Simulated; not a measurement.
Level of theory: DFT PBE, scalar-relativistic, plane waves, PAW. The screen uses 420 eV, coarse Γ-centred meshes (up to 0.6 Å⁻¹ on the start cell), Gaussian smearing of 0.2 eV, tolerances of 0.08 eV/Å and 0.8 GPa and 16 steps at most, with the symmetry of each start kept. Magnetic atoms start with parallel moments. Energies are free energies per atom, good to about 0.1 eV/atom between metallic cells, end volumes are rough, and groups of ends are read at 0.1 Å.

Two unrelaxed guesses for MnAs:

A.

Space group Fm-3m (No. 225). a = 5.508 Å, b = 5.508 Å, c = 5.508 Å, α = 90.00°, β = 90.00°, γ = 90.00°
```csv
atom,site,symmetry,x,y,z
Mn,4a,m-3m,0.0000,0.0000,0.0000
As,4b,m-3m,0.5000,0.0000,0.0000
```

B.

Space group R-3m:H (No. 166). a = 4.385 Å, b = 4.385 Å, c = 7.530 Å, α = 90.00°, β = 90.00°, γ = 120.00°
```
atom  site  symmetry       x       y       z
  Mn    3a       -3m  0.0000  0.0000  0.0000
  As    3b       -3m  0.3333  0.6667  0.1667
```

**Question.** Compare their energies before and after the relaxation.

**Answer.** As given, A is lower by 0.19 eV/atom. Relaxed, both fall into the same structure. A goes from Fm-3m at 20.9 Å³/atom to Fm-3m at 17.2 Å³/atom and gains 0.14 eV/atom. B goes from R-3m at 20.9 Å³/atom to Fm-3m at 17.1 Å³/atom and gains 0.33 eV/atom. The closest pair in A goes from Mn–As at 2.75 Å to Mn–As at 2.58 Å. The closest pair in B goes from Mn–As at 2.83 Å to Mn–As at 2.58 Å. At the end, in A: around Mn lie 6 As at 2.58 Å; around As lie 6 Mn at 2.58 Å.

Other magnetic orders may lie lower.

Of two of the runs behind this (PBE cell relaxation; inputs of 2 atoms), the shorter took 19 s of wall time and the longer 77 s, on one thread of Intel Xeon at 2.5 GHz (Skylake/Cascade Lake). Launch command: `dft run input.yaml --threads 1 --pin off --max-ram 2560MiB --backend cpu --events-out ev --progress --plain --runs-dir out`. The hosts were shared, and the program was a development build.
